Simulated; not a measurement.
TlI, CsCl type, relaxed with r2SCAN, was run under altered settings. All numbers are computed, without spin polarisation but where a row says otherwise.

```
CELL_PARAMETERS angstrom
4.24414 0.00000 0.00000
0.00000 4.24414 0.00000
0.00000 0.00000 4.24414
ATOMIC_POSITIONS crystal
Tl 0.00000 0.00000 0.00000
I 0.50000 0.50000 0.50000
```

The base run's other keys:
```yaml
kpoints:
  mp_grid: { grid: [4, 4, 4] }
hamiltonian:
  xc: hse06
scf:
  occupations: { method: fixed }
  n_extra_bands: 4
```

It takes 11 iterations with 1503 plane waves at 420 eV and 10 k points, and leaves a mean stress of +0.41 GPa. The gap over this mesh is 2.414 eV.

Outcomes, with energy and stress as changes against the base:
```
                                    setting            outcome  ΔF (meV/atom)  Δ mean stress (GPa)  gap on the mesh (eV)  iterations
PBE hybrid, exx coeff 0.1, omega 0.2078 1/Å          converged              –                 +0.1                 2.055           9
  PBE hybrid, exx coeff 0.35, omega 0.1 1/Å          converged              –                 -0.1                 3.065          11
  PBE hybrid, exx coeff -0.2, omega 0.5 1/Å            refused              –                    –                     –           –
   PBE hybrid, exx coeff 0.3, omega 0.1 1/Å          converged              –                 -0.1                 2.881          11
                        basis.ecutwfc: -100            refused              –                    –                     –           –
         kpoints.mp_grid.shift: [0, 0, 0.5]  converged, warned           -6.2                 -0.1                 3.005          11
```
A dash marks a value that wasn't obtained or can't be compared. Stress is positive in compression. Its mean hides that meshes of lower symmetry stress the axes unequally.

- PBE hybrid, exx coeff 0.1, omega 0.2078 1/Å. That is 10 % exact exchange, screened with ω = 0.2078 1/Å, against HSE06's 25 % screened at 0.208 1/Å. The mean stress moves by +0.1 GPa and the gap on the mesh by -0.358 eV (to 2.055). Totals of different functionals aren't comparable.
- PBE hybrid, exx coeff 0.35, omega 0.1 1/Å. That is 35 % exact exchange, screened with ω = 0.1 1/Å, against HSE06's 25 % screened at 0.208 1/Å. The mean stress moves by -0.1 GPa and the gap on the mesh by +0.651 eV (to 3.065). Totals of different functionals aren't comparable. The program warns that on this mesh the truncation of the exchange isn't bounded, so part of the change can be an error of the mesh.
- PBE hybrid, exx coeff -0.2, omega 0.5 1/Å. The program doesn't start. Error: invalid value for `hamiltonian.xc.exx.coeff`: must be finite and in (0, 1]; got -0.2
- PBE hybrid, exx coeff 0.3, omega 0.1 1/Å. That is 30 % exact exchange, screened with ω = 0.1 1/Å, against HSE06's 25 % screened at 0.208 1/Å. The mean stress moves by -0.1 GPa and the gap on the mesh by +0.468 eV (to 2.881). Totals of different functionals aren't comparable. The program warns that on this mesh the truncation of the exchange isn't bounded, so part of the change can be an error of the mesh.
- basis.ecutwfc: -100. The input is refused before any iteration. Error: invalid value for `basis.ecutwfc`: must be finite and > 0; got -100 eV
- kpoints.mp_grid.shift: [0, 0, 0.5]. The free energy moves by -6.2 meV an atom, the mean stress by -0.1 GPa and the gap on the mesh by +0.591 eV (to 3.005). The mesh breaks the crystal's symmetry, so the stress, and any force that symmetry no longer fixes, lose it too. The gap changes mostly because other points are sampled; a mesh that misses a band edge overestimates it. Warned: symmetry narrowed by mesh.

Spin-orbit coupling is left out; in compounds of Pb, Bi, Tl or Hg it can lower a gap by up to about 1 eV, split its edges or invert the bands.

The stress of a hybrid is loosely converged in these runs.

The meshes of the hybrids are coarse, so their gaps aren't converged to the digits shown.
